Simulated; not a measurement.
Calculated with an electronic-structure code: CoP, settings compared

The command:

```bash
dft run input.yaml --threads 1 --pin off --max-ram 2560MiB --backend cpu --events-out ev --progress --plain --runs-dir out
```

Input:

```yaml
crystal:
  lattice:
    - [2.621547, 2.621547, 5.243094]
    - [5.243094, 2.621547, 2.621547]
    - [2.621547, 5.243094, 2.621547]
  atoms:
    - { symbol: Co, position: [0.0, 0.0, 0.0], spin: 1.2 }
    - { symbol: Co, position: [0.5, 0.5, 0.5], spin: -1.2 }
    - { symbol: P, position: [0.125, 0.125, 0.125] }
    - { symbol: P, position: [0.625, 0.625, 0.625] }
kpoints:
  mp_grid: { grid: [6, 6, 6], shift: [0, 0, 0] }
magnetization:
  spin_polarized: true
scf:
  occupations: { method: fermi_dirac }
hamiltonian:
  pseudopotentials: { kind: paw }
  xc: r2scan
basis:
  ecutwfc: 500
output:
  forces: true
  stress: true
  eigenvalues: true
```

Origin of the cell: a known structure type with other elements, at an estimated volume, so it need not be a known compound.

The smearing width isn't typed, so it takes its default of 0.1 eV.

Output of this run (shortened):

```
basis.fft_grid_basis auto: the FFT boxes are laid along the combinations [[1, 0, -1], [0, 1, -1], [0, 0, 1]] of the cell's own vectors, 3.707, 3.707 and 6.421 Å long. The dense box has 30×30×48 points. […]
Pseudopotentials: kind: paw
Pseudopotential: Co, paw, valence charge 17, recommended cutoff 500 eV (meta_gga), Co.paw
Pseudopotential: P, paw, valence charge 5, recommended cutoff 500 eV (meta_gga), P.paw
Functional definition: r2SCAN
  exchange = r2scan_x(k0 = k0, k1 = k1, a1 = a1)
  correlation = r2scan_c
Crystal: 4 atoms, lattice volume = 72.066 Å³
Basis set: ecut = 500 eV, 1853 PW (Γ), FFT grids on a1−a3, a2−a3, a3, exchange–correlation on 120×120×192 points (64 copies of the dense FFT grid, shifted against one another)
Bands: 28, of which v1, the nominal top of the filled ones, is band 22 counted from 1 (21 counted from 0)
Symmetry: 6 space group operations
[… 12 lines left out …]
Starting magnetic order: antiferromagnet; a translation exchanges its spin sublattices: spin-degenerate at every k-point
Functional: x = r2scan, c = r2scan; τ floored in thin density (d = 2e-4 eV/Å³)
SCF iter   1: F=—  HF=-11779.174028 eV  Δρ=2.95e-2  dr2=9.91e-1  dr2_τ=1.56e-2  dr2_m=1.82e-1  M=0.000 μB ∫|m|=2.724 μB
SCF iter   2: F=—  HF=-11779.089359 eV  Δρ=2.36e-2  dr2=8.55e-1  dr2_τ=1.15e-2  dr2_m=1.20e-1  M=0.000 μB ∫|m|=2.749 μB  defer=2  κ⁻¹=1.0e0(r=1)
SCF iter   3: F=—  HF=-11779.621257 eV  Δρ=2.00e-2  dr2=6.88e-1  dr2_τ=6.55e-3  dr2_m=7.97e-2  M=0.000 μB ∫|m|=2.754 μB  defer=2  κ⁻¹=1.1e-2(r=2)
SCF iter   4: F=—  HF=-11781.114918 eV  Δρ=8.04e-3  dr2=2.25e-1  dr2_τ=1.79e-3  dr2_m=6.29e-3  M=0.000 μB ∫|m|=2.792 μB  defer=2  κ⁻¹=2.3e-3(r=3)
SCF iter   5: F=—  HF=-11781.150345 eV  Δρ=6.49e-3  dr2=8.75e-2  dr2_τ=1.48e-3  dr2_m=1.40e-2  M=0.000 μB ∫|m|=2.755 μB  defer=2
[… 10 lines left out …]
SCF iter  16: F=—  HF=-11781.172618 eV  Δρ=1.31e-5  dr2=9.44e-8  dr2_τ=6.03e-9  dr2_m=4.26e-8  M=0.000 μB ∫|m|=2.967 μB  defer=2  κ⁻¹=1.5e-6(r=8)
SCF iter  17: F=—  HF=-11781.172619 eV  Δρ=2.56e-5  dr2=1.01e-6  dr2_τ=1.16e-8  dr2_m=1.49e-8  M=0.000 μB ∫|m|=2.968 μB  defer=2  κ⁻¹=3.2e-6(r=8)
SCF iter  18: F=—  HF=-11781.172620 eV  Δρ=6.77e-6  dr2=8.10e-8  dr2_τ=6.13e-10  dr2_m=2.07e-9  M=0.000 μB ∫|m|=2.968 μB  defer=2  κ⁻¹=7.6e-7(r=8)
SCF iter  19: F=—  HF=-11781.172620 eV  Δρ=2.23e-6  dr2=7.56e-9  dr2_τ=1.60e-10  dr2_m=1.00e-9  M=0.000 μB ∫|m|=2.968 μB  defer=2  κ⁻¹=6.8e-7(r=8)
SCF iter  20: F=-11781.172620 eV  HF=-11781.172620 eV  Δρ=6.52e-6  dr2=8.11e-8  dr2_τ=3.88e-10  dr2_m=4.50e-9  M=0.000 μB ∫|m|=2.968 μB
SCF 1 converged in 20 iterations: F = -11781.172620 eV  dr2 = 8.11e-8
this state was not tested for a lower state beside it, because the mixer in use, unlike msr1, does not test its closes by its own steps (another_mixer; see scf.mixing.algorithm and scf.lower_state_search)
SCF converged after 20 iterations
Magnetization: 0.0000 μB (22.0000 up, 22.0000 down)
Absolute magnetization: 2.9699 μB (∫|ρ↑−ρ↓|, with the PAW one-centre terms)
Spin contamination: 1.0680 ħ² per cell (⟨S²⟩ above its minimum at these occupations)
Per-site moments (μB) at R_I (Å): [(1.235700, 0.936510), (-1.235700, 0.936510), (0.073339, 0.936510), (-0.073339, 0.936510)]
Free energy (F): -11781.172620 eV
Harris-Foulkes:  -11781.172620 eV  (|F-HF|=5.02e-8)
Internal energy: -11781.086788 eV  (E = F + TS)
E sigma→0 (E₀):  -11781.129704 eV
Entropy (-TS):   -0.085831 eV (-21.458 meV/atom)
Fermi energy:    8.209788 eV
--- Per-component energies (eV) ---
  E_band       = -858.050510
  E_kinetic    = 1043.210929
  E_local      = -8397.216633  (includes V_loc(G=0)·N_el)
  E_nonlocal   = 982.511016
  E_hartree    = 3549.322779
  E_xc         = -427.520354
  E_vxc        = -583.614129  (∫ρ·V_xc dr)
  E_paw        = -4202.358899  (= ΣΔE_a)
  E_vpaw       = -1036.655445  (= ΣTr[D̂ρ^β])
  E_aug_tail   = 0.000066  (compensation charges beyond the density's cutoff)
  E_vtau       = 35.100807  (kinetic-family band-sum trace: ∫τ·v_τ [+ j·A + Jᵃ·Aᵃ] dr)
  E_ewald      = -4328.263596
  E_core_change = -0.772097  (= ΣΔE_core)
[… 3 lines left out …]
--- Forces (eV/Å), atoms counted from 1 ---
  atom   1  Co     0.093725     0.093725     0.093725
  atom   2  Co     0.093725     0.093725     0.093725
  atom   3  P     -0.093741    -0.093741    -0.093741
  atom   4  P     -0.093741    -0.093741    -0.093741
  max |Σ_I F_I| component: 3.28e-5 eV/Å
--- Stress (GPa, compression-positive) ---
      -12.821345      -0.232723      -0.232723
       -0.232723     -12.821345      -0.232723
       -0.232723      -0.232723     -12.821345
  P = ⅓ Tr σ = -12.8213 GPa (-128.213 kbar)
```

The same input was run again with these changes:

1. `hamiltonian.xc` r2scan → rpbe
2. `scf.eigensolver.kind` default → davidson; `scf.convergence.dr2_threshold` default → 1.0e-06
3. `scf.occupations.method` fermi_dirac → tetrahedron_uncorrected; `basis.ecutwfc` 500 → "40.4 Ry"
4. `hamiltonian.hubbard` default → { sites: [{ species: Co, l: d, u_eff: 20.0 }] }; `scf.max_iter` default → 60

| run | end | SCF iterations | P (GPa) | max force component (eV/Å) | moment (μB) | ΔE(σ→0) (meV/atom) |
| --- | --- | --- | --- | --- | --- | --- |
| base | converged | 20 | -12.82 | 0.094 | 0.00 | 0 |
| 1 | converged | 46 | -12.35 | 0.010 | 0.00 | – |
| 2 | converged | 21 | -12.82 | 0.094 | 0.00 | 0.00 |
| 3 | converged | 26 | -12.40 | 0.131 | 0.00 | 21.86 |
| 4 | converged | 43 | 28.43 | 0.054 | 0.00 | – |

Energies are compared only where functional, datasets, charge and starting cell are the same.

Not properties of the system: run 4 (an enormous U).

Caveats of the base run: one start, so the magnetic state may not be the lowest; the k mesh is coarse if the cell is a metal.

Run 1: a starting moment was lost; forces of this functional can be a tenth off on datasets made under PBE; no moments, though an odd count or open d shells may carry them.
Run 2: the SCF threshold is loose for forces.

Time of the base run: 21 s of wall time on 1 CPU thread(s) of a shared host, from the program's own first density.
